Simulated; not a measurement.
The elements of this relaxed trial crystal are hidden behind letters.

```
lattice vectors (Å)
  -2.7585    2.7585    5.4754
   2.7585   -2.7585    5.4754
   2.7585    2.7585   -5.4754
fractional positions
X 0.5000 0.5000 0.0000
X 0.2500 0.7500 0.5000
X 0.7500 0.2500 0.5000
Z 0.0000 0.0000 0.0000
Q 0.6650 0.1056 0.0000
Q 0.8944 0.8944 0.5594
Q 0.1056 0.6650 0.0000
Q 0.3350 0.3350 0.4406
```

Method: DFT PBE, scalar-relativistic, plane waves, PAW. Cutoff 420 eV, Γ-centred 8×8×8 mesh (8-atom cell), Gaussian smearing of 0.02 eV, no spin polarisation.

- Space group: I-42m (No. 121)
- Conventional cell: a = 5.517 Å, c = 10.951 Å
- Volume per atom: 20.83 Å³
- Density: 5.18 g/cm³
- Formation energy: −0.197 eV/atom
- Gap on the 8×8×8 mesh of the 8-atom cell: 0.66 eV

Energies are uncorrected and count from the elements' standard states at the same level.

Question: X is a p-block element of period 4, Z is a p-block element of period 2 and Q is a p-block element of period 4. Which elements are they?

Answer: X = Ga, Z = B, Q = As, so the formula is Ga3BAs4. Density times volume gives a mean mass of 5.18 × 20.83/1.6605 = 65.0 u per atom, and this set has 65.0 u. Ga on a site of symmetry -42m is surrounded by 4 As at 2.52 Å; around B lie 4 As at 2.13 Å; around As lie 1 B at 2.13 Å and 3 Ga at 2.46–2.52 Å; 1 more site not described. Other sets within the hints have nearly the same mass, so mass alone doesn't settle it; this one was computed.

Kohn–Sham gaps at this level usually fall short of measured ones. A later test with randomly moved atoms came back to the same energy, though modes that don't fit the test's cell weren't probed.

Of two of the runs behind this (PBE cell relaxation; inputs of 8 atoms), the shorter needed 28 s of wall time and the longer 2.1 min, on one thread of Intel Xeon 6975P-C (Granite Rapids). Launch command: `dft run input.yaml --threads 1 --pin off --max-ram 2560MiB --backend cpu --events-out ev --progress --plain --runs-dir out`. The hosts were shared with other jobs. The program was a development build.
